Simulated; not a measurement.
## Ge3N4, before and after

A trial structure of Ge3N4 was built thus: 3-, 4-connected net, the two elements on its two kinds of vertex (P-43m, No. 215). Its size is a rough estimate.

start.cif

```cif
data_structure
_symmetry_space_group_name_H-M 'P-43m'
_symmetry_Int_Tables_number 215
_cell_length_a 4.2684
_cell_length_b 4.2684
_cell_length_c 4.2684
_cell_angle_alpha 90.000
_cell_angle_beta 90.000
_cell_angle_gamma 90.000
_cell_volume 77.77
loop_
_atom_site_label
_atom_site_type_symbol
_atom_site_symmetry_multiplicity
_atom_site_Wyckoff_symbol
_atom_site_fract_x
_atom_site_fract_y
_atom_site_fract_z
_atom_site_occupancy
Ge1 Ge 3 d 0.00000 0.00000 0.50000 1
N1 N 4 e 0.24569 0.24569 0.75431 1
```

Theory: DFT PBE, scalar-relativistic, plane waves, PAW. Cutoff 420 eV, Gaussian smearing, Γ-centred meshes. Cell and atoms relax first on a coarse mesh and then on a converged one. In between, the cell is made exact in the group found at 0.06 Å. The steps can't lower the symmetry of their start. No spin polarisation.

end.cif

```cif
data_structure
_symmetry_space_group_name_H-M 'P-43m'
_symmetry_Int_Tables_number 215
_cell_length_a 4.3861
_cell_length_b 4.3861
_cell_length_c 4.3861
_cell_angle_alpha 90.000
_cell_angle_beta 90.000
_cell_angle_gamma 90.000
_cell_volume 84.38
loop_
_atom_site_label
_atom_site_type_symbol
_atom_site_symmetry_multiplicity
_atom_site_Wyckoff_symbol
_atom_site_fract_x
_atom_site_fract_y
_atom_site_fract_z
_atom_site_occupancy
Ge1 Ge 3 d 0.00000 0.00000 0.50000 1
N1 N 4 e 0.24546 0.24546 0.75454 1
```

The symmetry stays P-43m (No. 215). The volume per atom grows by 8.5 %, from 11.1 to 12.1 Å³. The shortest distance goes from 1.84 Å (Ge–N) to 1.89 Å (Ge–N). The energy falls by about 0.05 eV/atom (the start's value is from the coarse mesh).

```yaml
Volume_per_atom: 12.05 Å³
Density: 5.39 g/cm³
Formation_energy: +0.166 eV/atom
Gap_on_the_6×6×6_mesh_of_the_7-atom_cell: 1.41 eV
```

Energies over the elements count from the elements' standard structures at the same level (N₂ as a molecule), with no fitted energy shifts. It can't be a ground state, since the elements alone are lower.

The last run used Gaussian smearing of 0.02 eV. Symmetry constrained the relaxation, so the result can be a saddle point. In all, the 3 runs took 47 s on 1 thread of Arm Neoverse V1 (shared host).
